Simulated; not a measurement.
# A strain series on SrHfN2 (ordering on rocksalt): uniaxial along z, other directions held

An ordered 4-atom cell of SrHfN2 on the rocksalt lattice (R-3m), relaxed with r2SCAN in a PAW code, then strained (uniaxial along z, other directions held; changes of length per length, axes as in the cell below) with the atoms relaxed again within the symmetry that is left. The symmetry is R-3m (No. 166, trigonal); conventional cell a = 3.341 Å, c = 17.711 Å, 14.27 Å³ an atom. Around Sr lie 6 N at 2.63 Å; around Hf lie 6 N at 2.26 Å; around N lie 3 Hf at 2.26 Å and 3 Sr at 2.63 Å. The cell comes from a prototype generator: it can be a known phase or a hypothetical one. Spin polarisation is off.

```xyz
4
Lattice="1.6706 0.9645 5.9038 -1.6706 0.9645 5.9038 0.0000 -1.9290 5.9038" Properties=species:S:1:pos:R:3 pbc="T T T"
Sr    1.6706    0.9645    5.9038
Hf    0.0000    0.0000    8.8556
N     0.0000    0.0000    4.1232
N     0.0000    0.0000   13.5880
```

Gaps are the least over each mesh (r2SCAN 8×8×8, HSE06 6×6×6 when unstrained) and the special points, which keep their unstrained names; stress is the change from the unstrained cell, compression positive.

```csv
strain (%),"gap, r2SCAN (eV)","gap, HSE06 (eV)","edges, HSE06","stress along the strain, r2SCAN (GPa)","energy rise, r2SCAN (meV/atom)"
0.0,0.632,1.187,Γ → F,0.00,0.0
+3.0,0.580,1.135,Γ → F,-10.53,14.3
+3.04,0.579,1.134,Γ → F,-10.66,14.7
+4.0,0.555,1.109,Γ → F,-13.79,25.2
```

The runs are scalar-relativistic, without spin-orbit coupling.

Wall-clock times with 4 atoms in the input: r2SCAN single point (4 runs), 4.3 to 10 s each; HSE06 single point (4 runs), 84 s to 4.5 min each. They ran on 4 threads of Arm Neoverse V1 or Intel Xeon at 2.5 GHz (Skylake/Cascade Lake), where recorded. Each time covers all that its run computed. Some hosts were shared with other jobs. The program was a development build.
